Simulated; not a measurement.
# From three elastic constants to directional properties of MgO

Method: DFT PBE0, scalar-relativistic, plane waves, PAW. Cutoff 420 eV, 8×8×8 k-points (Γ-centred), fixed occupations. No spin polarisation.

The cell is fixed (symmetry leaves no force on the atoms) and stands under 0.0 GPa:
```cif
data_structure
_symmetry_space_group_name_H-M 'P 1'
_symmetry_Int_Tables_number 1
_cell_length_a 2.9714
_cell_length_b 2.9714
_cell_length_c 2.9714
_cell_angle_alpha 60.000
_cell_angle_beta 60.000
_cell_angle_gamma 60.000
_cell_volume 18.55
loop_
_atom_site_label
_atom_site_type_symbol
_atom_site_fract_x
_atom_site_fract_y
_atom_site_fract_z
_atom_site_occupancy
Mg1 Mg 0.00000 0.00000 0.00000 1
O1 O 0.50000 0.50000 0.50000 1
```

The cell is the ideal cubic rocksalt prototype.

With ions relaxed, on the cubic axes: C11 = 305.9, C12 = 97.1, C44 = 155.6 GPa. The density is 3.608 g/cm³.

Problem. Is the crystal stable against strain, and how anisotropic is it?

Solution. Born's conditions hold: C11 + 2C12 = 500.1, C11 − C12 = 208.8 and C44 = 155.6 GPa are all positive. B = (C11 + 2C12)/3 = 166.7 GPa. The two shear moduli are C44 and C′ = (C11 − C12)/2 = 104.4 GPa, so Zener's ratio is A = C44/C′ = 1.49: the tetragonal shear C′ is the soft one, as in many fcc and bcc metals and zincblende crystals. The Cauchy pressure C12 − C44 is -58.5 GPa; it would vanish for pair forces between atoms on inversion centres at zero pressure, and a negative value is usual with directional bonding, though many-body forces give one in some ionic oxides too.

Problem. Give the sound speeds along the three symmetry directions.

Solution. The Christoffel equation gives ρv² for each branch:
```csv
direction,branch,ρv²,GPa,v (m/s)
[100],L,C11,305.9,9208
[100],T (×2),C44,155.6,6568
[110],L,(C11 + C12 + 2C44)/2,357.1,9949
[110],"T, u ∥ [001]",C44,155.6,6568
[110],"T, u ∥ [1-10]",(C11 − C12)/2,104.4,5380
[111],L,(C11 + 2C12 + 4C44)/3,374.2,10184
[111],T (×2),(C11 − C12 + C44)/3,121.5,5803
```

Problem. How does Young's modulus depend on direction?

Solution. Inverting gives S11 = 3.859, S12 = -0.930, S44 = 6.426 TPa⁻¹. Along a unit vector (l, m, n), 1/E = S11 − 2(S11 − S12 − S44/2)(l²m² + m²n² + n²l²), where the last bracket is 0, 1/4 and 1/3 for [100], [110] and [111]: E = 259, 326 and 356 GPa. With A > 1 the body diagonal is stiffest. For a film on (001), the biaxial modulus is C11 + C12 − 2C12²/C11 = 341 GPa and the normal strain is −2C12/C11 = -0.63 times the in-plane one.

Cost: 2 runs of about 2.6 core-minutes in all, on Intel Xeon 6975P-C (Granite Rapids) (shared hosts).